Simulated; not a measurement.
Structure optimisation: palladium, hcp

Computed with DFT, LDA (PW92), plane waves (420 eV) with PAW, scalar-relativistic. (PAW data from PBE, frozen cores regenerated.)

k-point mesh 13×13×7, Fermi-Dirac smearing 0.05 eV, starting moments 0.50, -0.50 μB. Cell and atoms relax.

Starting structure:

```
CELL_PARAMETERS angstrom
2.75050 0.00000 0.00000
-1.37525 2.38200 0.00000
0.00000 0.00000 4.49157
ATOMIC_POSITIONS crystal
Pd 0.33333 0.66667 0.25000
Pd 0.66667 0.33333 0.75000
```

What cell does the relaxation end in?

P6_3/mmc with a = 2.690 Å, c = 4.534 Å (c/a = 1.685); 14.21 Å³ per atom against 14.71 at the start (-3.4 %).

How much energy does the relaxation gain?

15.7 meV per atom.

Which magnetic state does it end in?

non-magnetic.

The run behind this (2 atoms in its input) took 35 s of wall time on 2 threads (processor not recorded). The program was a development build.
